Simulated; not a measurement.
**Relaxing iron (omega (AlB2-type))**

Computed with an electronic-structure code, DFT, PBE, plane waves (420 eV) with PAW, scalar-relativistic.

k-point mesh 9×9×13, Fermi-Dirac smearing 0.1 eV, no spin polarisation. Cell and atoms relax.

Starting structure:

```
Fe
1.0
     4.05246    0.00000    0.00000
    -2.02623    3.50953    0.00000
     0.00000    0.00000    2.48416
Fe
3
Cartesian
  0.0000 0.0000 0.0000
  0.0000 2.3397 1.2421
  2.0262 1.1698 1.2421
```

Problem. What cell does the relaxation end in?

Solution. P6/mmm with a = 3.859 Å, c = 2.425 Å (c/a = 0.628); 10.42 Å³ per atom against 11.78 at the start (-11.5 %).

Problem. How much energy does the relaxation gain?

Solution. 126.3 meV per atom.

Spin polarisation is off here; a magnetic state may lie lower.

Cost: the PBE relaxation behind this (3 atoms in its input) took 61 s of wall time on one thread (processor not recorded). The program was a development build.
